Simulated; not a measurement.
input.yaml

```yaml
crystal:
  lattice:
    - [0.0, 1.9097811657, 1.9097811657]
    - [1.9097811657, 0.0, 1.9097811657]
    - [1.9097811657, 1.9097811657, 0.0]
  atoms:
    - { symbol: Ru, position: [0.0, 0.0, 0.0] }
hamiltonian:
  xc: blyp
  pseudopotentials:
    kind: paw
    paw:
      Ru: "pseudopotentials/Ru.paw"
basis:
  ecutwfc: 420
  fft_grid_basis: typed
kpoints:
  mp_grid: { grid: [16, 16, 16], shift: [0, 0, 0] }
magnetization:
  spin_polarized: false
scf:
  occupations: { method: fermi_dirac, width: 0.1 }
  lower_state_search: "off"
output:
  stress: true
```

and its output:

```
Engine: dft, x86_64-unknown-linux-gnu
Pseudopotentials: kind: paw
Pseudopotential: Ru, paw, valence charge 16, recommended cutoff 420 eV (normal) 
Functional definition: BLYP
  parameter beta = 0.0042
  parameter a = 0.04918
  parameter b = 0.132
  parameter c = 0.2533
  parameter d = 0.349
  exchange = b88_x(beta = beta)
  correlation = lyp_c(a = a, b = b, c = c, d = d)
Crystal: 1 atoms, lattice volume = 13.931 Å³
Basis set: ecut = 420 eV, 283 PW (Γ), exchange–correlation on 40×40×40 points (8 copies of the dense FFT grid, shifted against one another)
Bands: 12, of which v1, the nominal top of the filled ones, is band 8 counted from 1 (7 counted from 0)
Symmetry: 48 space group operations
Space group: Fm-3m (ITA 225), of the structure as read, at distance tolerance 2.4e-5 Å
k-points: 145 of 4096
Non-local potential: Ru, projectors of the file, l = 0: 3, l = 1: 2, l = 2: 2, l = 3: 1
PAW form: soft (Blöchl's): semilocal exchange-correlation on the pseudo side does not see the compensation charge
PAW frozen core: Ru, regenerated for the run's functional, and the local potential with it (the file was generated under x = pbe(κ = 0.804, μ = 0.2195149727645171), c = pbe(β = 0.06672455060314922))
PAW one-centre angular grid: Ru, 590 points (default); XC on 64 Gauss nodes
Initial density: superposition of atomic densities (neutral atoms: chi_scale 0, normalization atom), corrected by the library's trained network
Initial wavefunctions: pseudopotential atomic-orbital guess
Functional: x = b88, c = lyp
SCF iter   1: F=—  HF=-5892.345122 eV  |F-HF|=—  |Δ(HF+E_count)|=         —  Δρ=1.77e-2  dr2=4.27e-2  ethr=1.77e-3  ⟨swp⟩=5.1  Hψ=9839  notcnv=0
SCF iter   2: F=—  HF=-5892.334411 eV  |F-HF|=—  |Δ(HF+E_count)|=   1.07e-2  Δρ=6.16e-3  dr2=2.45e-3  ethr=2.67e-4  ⟨swp⟩=2.8  Hψ=4254  notcnv=0
SCF iter   3: F=—  HF=-5892.333914 eV  |F-HF|=—  |Δ(HF+E_count)|=   4.97e-4  Δρ=2.47e-3  dr2=3.05e-4  ethr=1.53e-5  ⟨swp⟩=2.6  Hψ=2739  notcnv=0
SCF iter   4: F=—  HF=-5892.334047 eV  |F-HF|=—  |Δ(HF+E_count)|=   1.33e-4  Δρ=2.84e-4  dr2=4.42e-6  ethr=1.91e-6  ⟨swp⟩=2.0  Hψ=2400  notcnv=0
SCF iter   5: F=—  HF=-5892.334052 eV  |F-HF|=—  |Δ(HF+E_count)|=   4.64e-6  Δρ=2.08e-5  dr2=2.90e-8  ethr=2.76e-8  ⟨swp⟩=2.2  Hψ=2745  notcnv=0
SCF iter   6: F=-5892.334052 eV  HF=-5892.334052 eV  |F-HF|=6.37e-12  |Δ(HF+E_count)|=  8.16e-10  Δρ=1.62e-6  dr2=1.67e-10  ethr=1.81e-10  ⟨swp⟩=2.1  Hψ=6029  notcnv=0
SCF 1 converged in 6 iterations: F = -5892.334052 eV  dr2 = 1.67e-10
SCF converged after 6 iterations
Free energy (F): -5892.334052 eV
Harris-Foulkes:  -5892.334052 eV  (|F-HF|=6.37e-12)
Internal energy: -5892.296461 eV  (E = F + TS)
E sigma→0 (E₀):  -5892.315256 eV
Entropy (-TS):   -0.037590 eV (-37.590 meV/atom)
Fermi energy:    23.247260 eV
--- Per-component energies (eV) ---
  E_band       = -54.364590
  E_kinetic    = 515.097948
  E_local      = -1288.819576  (includes V_loc(G=0)·N_el)
  E_nonlocal   = 343.648079
  E_hartree    = 415.671703
  E_xc         = -187.265537
  E_vxc        = -234.734862  (∫ρ·V_xc dr)
  E_paw        = -3478.262942  (= ΣΔE_a)
  E_vpaw       = -220.899858  (= ΣTr[D̂ρ^β])
  E_aug_tail   = -0.000227  (compensation charges beyond the density's cutoff)
  E_ewald      = -2212.454985
  E_core_change = 0.089075  (= ΣΔE_core)
  E_smearing   = -0.037590  (= −TS)
  E_closure    = 0.000000  (closes the sum)
  Σ components = -5892.334052   (vs F -5892.334052, Δ=0.00e0)
--- Stress (GPa, compression-positive) ---
       11.769469       0.000000      -0.000000
        0.000000      11.769469      -0.000000
       -0.000000      -0.000000      11.769469
  P = ⅓ Tr σ = 11.7695 GPa (117.695 kbar)
```

Run time: the BLYP equation of state behind this took 1.1 s on 2 threads (processor not recorded). The program was a development build.
